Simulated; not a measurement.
## TiTe, relaxed from a rocksalt start to space group R-3m (read at 0.02 Å)

Level of theory: DFT, PBE, scalar-relativistic, collinear spin; plane waves to 420 eV with PAW datasets, 10×10×5 k-mesh, Gaussian smearing of 0.05 eV. The datasets are the program's generated set soft_2.

```
CELL_PARAMETERS angstrom
0.00000 2.88996 2.88996
2.88996 0.00000 2.88996
5.68062 5.68062 0.09931
ATOMIC_POSITIONS crystal
Ti 0.50000 0.50000 0.25000
Te 0.00000 0.00000 0.00000
Ti 0.50000 0.50000 0.75000
Te 0.00000 0.00000 0.50000
```

This is a trial structure; measured cells of the compound in the Crystallography Open Database are in space group P63/mmc.

Magnetic state: antiferromagnetic, site spin moments Ti 1.27, -1.27 μB.

Problem. Which orbitals carry the states at the Fermi level, and how many states are there?

Solution. Within 0.1 eV of it: Ti 3d 94 % (shares among the projected shells). The density of states at the Fermi level is about 9.1 states/eV per cell, averaged over 0.3 eV.

Density of states (tetrahedra, averaged over 0.3 eV; states/eV per cell of 4 atoms; energy in eV from the Fermi level; projections on Löwdin-orthogonalised atomic orbitals, summed over sites):

```tsv
E	total	Te 5p	Ti 3d down	Ti 3d up	Ti 4s	Te 5s
-5.80	2.3	1.6	0.1	0.1	0.4	0.1
-5.50	5.0	3.9	0.2	0.2	0.5	0.1
-5.20	1.8	1.4	0.1	0.1	0.2	0.1
-4.90	1.5	1.1	0.1	0.1	0.1	0.1
-4.60	2.2	1.7	0.2	0.2	0.1	0.0
-4.30	2.6	2.0	0.2	0.2	0.1	0.0
-4.00	3.3	2.5	0.3	0.3	0.1	0.0
-3.70	5.8	4.1	0.8	0.8	0.1	0.0
-3.40	6.9	4.8	0.9	0.9	0.0	0.0
-3.10	3.4	2.5	0.4	0.4	0.0	0.0
-2.80	1.7	1.2	0.2	0.2	0.0	0.0
-2.50	0.9	0.7	0.1	0.1	0.0	0.0
-2.20	0.5	0.4	0.1	0.1	0.0	0.0
-1.90	0.3	0.2	0.0	0.0	0.0	0.0
-1.60	0.3	0.1	0.1	0.1	0.0	0.0
-1.30	0.7	0.1	0.3	0.3	0.0	0.0
-1.00	1.7	0.1	0.7	0.7	0.0	0.0
-0.70	3.4	0.2	1.5	1.5	0.1	0.0
-0.40	3.3	0.2	1.4	1.4	0.0	0.0
-0.10	6.1	0.3	2.8	2.8	0.1	0.0
0.20	5.9	0.3	2.7	2.7	0.1	0.0
0.50	5.1	0.3	2.1	2.1	0.3	0.1
0.80	7.5	0.4	3.2	3.2	0.3	0.1
1.10	7.6	0.4	3.1	3.1	0.6	0.2
1.40	9.3	0.7	3.9	3.9	0.3	0.1
1.70	5.3	0.6	2.1	2.1	0.1	0.1
2.00	3.6	0.6	1.2	1.2	0.2	0.1
```

These numbers lack spin–orbit coupling. The run wasn't fully tested for a lower electronic state. The program found that the saved state from which it went on wasn't the lowest. Site moments are of spin, integrated over atomic spheres.

A run of the calculation behind this (4 atoms in its input, 2 SCF iterations) took 1.7 min on 2 threads of Arm Neoverse V2, with a peak memory of 1.9 GiB. The command was `dft run input.yaml --threads 2 --pin off --max-ram 2662MiB --backend cpu --events-out ev --progress --plain --runs-dir out`. The host was shared, and the program was a development build.
